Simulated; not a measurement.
Runs of the program on TiTe. It takes space group Fm-3m (No. 225, cubic). Conventional cell: a = 6.100 Å, b = 6.100 Å, c = 6.100 Å, α = 90.00°, β = 90.00°, γ = 90.00°. Ti (site symmetry m-3m) has 6 Te at 3.05 Å as nearest neighbours. Te (site symmetry m-3m) is surrounded by 6 Ti at 3.05 Å. The cell comes from a database or a generator and needn't be the stable form of this composition.

```tsv
task	level	cell	cutoff (eV)	points for each segment of the path	gap on the mesh (eV)	pressure (GPa)	relaxed volume (Å³/atom)
relaxation of cell and atoms	r2SCAN	relaxed	500	-	none	0.0	22.45
relaxation of cell and atoms	PBEsol	relaxed	420	-	none	0.0	21.54
relaxation of cell and atoms	LDA	relaxed	420	-	none	0.0	20.94
relaxation of cell and atoms	revPBE	relaxed	420	-	none	0.0	23.04
relaxation of cell and atoms	BLYP	relaxed	420	-	none	0.0	24.14
band structure	r2SCAN	as given	500	14	none	(b)	-
relaxation of cell and atoms	RPBE	relaxed	420	-	none	0.0	(a)
```

Alike in all rows: potentials or basis built-in PAW; no spin polarisation; k mesh 8 × 8 × 8; smearing fermi-dirac 0.05 eV.

Question: Estimate the missing entries.

Answer: (a) 23.22; (b) -11.4.

Caveats: the PAW data sets come from PBE, with cores solved anew for the run's functional, which leaves a small shift of forces and pressure; the plane-wave basis is chosen anew once the cell has moved, so the energies of steps on either side of that aren't comparable (some runs); the volume moved by over 15 % (some runs); spin-orbit coupling is left out, which moves the levels of the heavy elements (some runs).

A k mesh can miss the band edges, and the runs leave out spin-orbit coupling on Te.

A gap of «none» marks a metal or a gap under the smearing width.

Runs at the PBE level aren't shown here.

Wall-clock times with 2 atoms in the input: BLYP cell relaxation, 6.1 s; LDA cell relaxation, 6.4 s; revPBE cell relaxation, 6.6 s; PBEsol cell relaxation, 6.8 s; RPBE cell relaxation, 6.9 s; r2SCAN band structure, 7 s; r2SCAN cell relaxation, 19 s. They ran on 2 threads of Intel Xeon Platinum 8259CL (Skylake/Cascade Lake). The times give a sense of scale, and aren't a controlled comparison. The hosts were shared, and the program was a development build.
